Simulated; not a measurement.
This input for CdI2-type VP₂ was spoiled on purpose:

```yaml
crystal:
  lattice:
    - [3.002005007833, 0.0, 0.0]
    - [-1.501002503916, 2.599812599071, 0.0]
    - [0.0, 0.0, 5.2146020184]
  atoms:
    - { symbol: V, position: [0.0, 0.0, 0.0], spin: 1.0 }
    - { symbol: P, position: [0.3333333333333, 0.6666666666667, 0.3173646707] }
    - { symbol: P, position: [0.6666666666667, 0.3333333333333, 0.6826353293] }
basis:
  ecutwfc: 420
  ecutrho_ratio: 4
kpoints:
  mp_grid: { grid: [12, 12, 8] }
hamiltonian:
  xc: pbe
scf:
  occupations: { method: gaussian, width: 0.05 }
  max_iter: 75
output:
  forces: true
  stress: true
magnetization:
  spin_polarized: true
total_charge: 0.5
```

Launched as:
```sh
dft run input.yaml --threads 2 --pin off --max-ram 2662MiB --backend cpu --events-out ev --progress --plain --runs-dir out
```

What the program printed:

SCF trace (energy estimate counted from the last row):
| iteration | ΔE (eV) | density residual (eV) |
| --- | --- | --- |
| 1 | 0.317 | 8.57e0 |
| 2 | -0.342 | 4.59e0 |
| 3 | -0.039 | 3.91e-1 |
| 4 | 0.071 | 8.84e-2 |
| 5 | 1.8e-04 | 1.16e-3 |
| 6 | 3.0e-06 | 1.02e-3 |
| 7 | 8.0e-06 | 1.35e-4 |
| 8 | 1.0e-06 | 2.39e-5 |
| 9 | 0.000 | 8.12e-7 |
| 10 | 0.000 | 1.70e-8 |
| 11 | 0.000 | 7.32e-11 |
| 12 | 0.000 | 1.70e-10 |

```
SCF 1 converged in 12 iterations: F = -4431.244009 eV  dr2 = 1.70e-10
SCF converged after 12 iterations
Magnetization:  0.0000 μB (11.2500 up, 11.2500 down)
Absolute magnetization: 0.0000 μB (∫|ρ↑−ρ↓|, with the PAW one-centre terms)
Per-site moments (μB) at R_I (Å): [(0.00000, 0.98852), (0.00000, 0.98852), (0.00000, 0.98852)]
Free energy (F): -4431.244009 eV
E sigma→0 (E₀):  -4431.243284 eV
Entropy (-TS):   -0.001451 eV (-0.484 meV/atom)
Fermi energy:    12.773842 eV
--- Forces (eV/Å), atoms counted from 1 ---
  atom   1  V      0.00000000     0.00000000     0.00000000
  atom   2  P      0.00000000     0.00000000     0.27221211
  atom   3  P      0.00000000     0.00000000    -0.27221211
--- Stress (GPa, compression-positive) ---
        4.994202       0.000000       0.000000
        0.000000       4.994202       0.000000
        0.000000       0.000000      13.459940
  P = ⅓ Tr σ = 7.8161 GPa (78.161 kbar)
```

Task: What is wrong with it?

Result: A charge that the system can't hold. Against the sound input: total_charge: 0.5 (the cap on iterations is only a precaution).

The run converged all the same; its pressure of 8 GPa shows the fault against the sound run's. The net charge is balanced by a uniform background. Run time: 7.3 s on 2 threads of Arm Neoverse V1, with other jobs on the host, peak memory 0.43 GiB. The run before the change (PBE, 420 eV, 12×12×8 mesh) gave:

```tsv
run	P (GPa)	gap on the mesh (eV)	cell moment (μB)	largest force component (eV/Å)
sound	0.0	metal	0.00	0.000
spoiled	7.8	metal	0.00	0.272
```

The two runs also differ in their start: the sound one had the moments 0.05, 0.00, 0.00 μB typed, and went on from the state of an earlier run.

The cell came from substitution into a structure type; no database entry of this phase was matched, which doesn't show that none exists.
